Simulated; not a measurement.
An input:

```yaml
crystal:
  lattice:
    - [2.4615504899, 0.0, 0.0]
    - [-1.230775245, 2.1317652569, 0.0]
    - [0.0, 0.0, 3.8925758216]
  atoms:
    - { symbol: Fe, position: [0.3333333333, 0.6666666667, 0.25] }
    - { symbol: Fe, position: [0.6666666667, 0.3333333333, 0.75] }
hamiltonian:
  xc: pbe
  pseudopotentials:
    kind: paw
    paw:
      Fe: "pseudopotentials/Fe.paw"
basis:
  ecutwfc: 420
  fft_grid_basis: typed
kpoints:
  mp_grid: { grid: [24, 24, 13], shift: [0, 0, 0] }
magnetization:
  spin_polarized: false
scf:
  occupations: { method: fermi_dirac, width: 0.1 }
```

Terminal output

```
Engine: dft, x86_64-unknown-linux-gnu
Pseudopotentials: kind: paw
Pseudopotential: Fe, paw, valence charge 16, recommended cutoff 420 eV (normal) 
Functional definition: PBE
  parameter kappa = 0.804
  parameter beta = 0.06672455060314922
  exchange = pbe_x(kappa = kappa, mu = beta*pi^2/3)
  correlation = pbe_c(beta = beta)
Crystal: 2 atoms, lattice volume = 20.426 Å³
Basis set: ecut = 420 eV, 391 PW (Γ)
Bands: 20, of which v1, the nominal top of the filled ones, is band 16 counted from 1 (15 counted from 0)
Symmetry: 24 space group operations
Space group: P63/mmc (ITA 194), of the structure as read, at distance tolerance 2.7e-5 Å
k-points: 427 of 7488
Non-local potential: Fe, projectors of the file, l = 0: 3, l = 1: 2, l = 2: 3, l = 3: 1
PAW form: soft (Blöchl's): semilocal exchange-correlation on the pseudo side does not see the compensation charge
PAW one-centre angular grid: Fe, 590 points (default); XC on 64 Gauss nodes
Initial density: superposition of atomic densities (neutral atoms: chi_scale 0, normalization atom), corrected by the library's trained network
Initial wavefunctions: pseudopotential atomic-orbital guess
Functional: x = pbe(κ = 0.804, μ = 0.2195149727645171), c = pbe(β = 0.06672455060314922)
SCF iter   1: F=—  HF=-8960.855851 eV  |F-HF|=—  |Δ(HF+E_count)|=         —  Δρ=4.60e-3  dr2=1.14e-3  ethr=1.77e-3  ⟨swp⟩=4.8  Hψ=70241  notcnv=0  defer=249
automatic band count: the SCF goes on with 24 bands, as 20 were too few: the levels above may hold too much charge
SCF iter   2: F=—  HF=-8960.856439 eV  |F-HF|=—  |Δ(HF+E_count)|=   5.88e-4  Δρ=2.59e-3  dr2=3.38e-4  ethr=3.57e-6  ⟨swp⟩=2.0  Hψ=18049  notcnv=0  defer=274
SCF iter   3: F=—  HF=-8960.856672 eV  |F-HF|=—  |Δ(HF+E_count)|=   2.33e-4  Δρ=4.79e-4  dr2=2.26e-5  ethr=1.06e-6  ⟨swp⟩=2.5  Hψ=13280  notcnv=0  defer=274
SCF iter   4: F=—  HF=-8960.856670 eV  |F-HF|=—  |Δ(HF+E_count)|=   2.50e-6  Δρ=5.01e-5  dr2=1.73e-7  ethr=7.06e-8  ⟨swp⟩=2.3  Hψ=14610  notcnv=0  defer=274
iter 5 did not close the SCF: its close was put off for the readings that it lacked (scf_convergence_deferred on its scf_iter line)
SCF iter   5: F=-8960.856670 eV  HF=-8960.856670 eV  |F-HF|=2.05e-8  |Δ(HF+E_count)|=   7.35e-8  Δρ=1.84e-5  dr2=1.85e-8  ethr=5.39e-10  ⟨swp⟩=1.8  Hψ=12313  notcnv=0  defer=274
SCF iter   6: F=-8960.856670 eV  HF=-8960.856670 eV  |F-HF|=4.79e-9  |Δ(HF+E_count)|=   2.59e-8  Δρ=9.47e-6  dr2=4.78e-9  ethr=5.79e-11  ⟨swp⟩=1.1  Hψ=28121  notcnv=0
SCF 1 converged in 6 iterations: F = -8960.856670 eV  dr2 = 4.78e-9
SCF converged after 6 iterations
Free energy (F): -8960.856670 eV
Harris-Foulkes:  -8960.856670 eV  (|F-HF|=4.79e-9)
Internal energy: -8960.771451 eV  (E = F + TS)
E sigma→0 (E₀):  -8960.814060 eV
Entropy (-TS):   -0.085219 eV (-42.609 meV/atom)
Fermi energy:    21.037750 eV
--- Per-component energies (eV) ---
  E_band       = -354.461963
  E_kinetic    = 710.320663
  E_local      = -3856.623822  (includes V_loc(G=0)·N_el)
  E_nonlocal   = 426.269564
  E_hartree    = 1631.496375
  E_xc         = -239.052980
  E_vxc        = -308.080083  (∫ρ·V_xc dr)
  E_paw        = -2726.791453  (= ΣΔE_a)
  E_vpaw       = -589.343218  (= ΣTr[D̂ρ^β])
  E_aug_tail   = 0.001862  (compensation charges beyond the density's cutoff)
  E_ewald      = -4906.391660
  E_smearing   = -0.085219  (= −TS)
  E_closure    = -0.000000  (closes the sum)
  Σ components = -8960.856670   (vs F -8960.856670, Δ=0.00e0)
```

Time and hardware: the run behind this (2 atoms in its input) took 15 s on one thread (processor not recorded). The program was a development build.
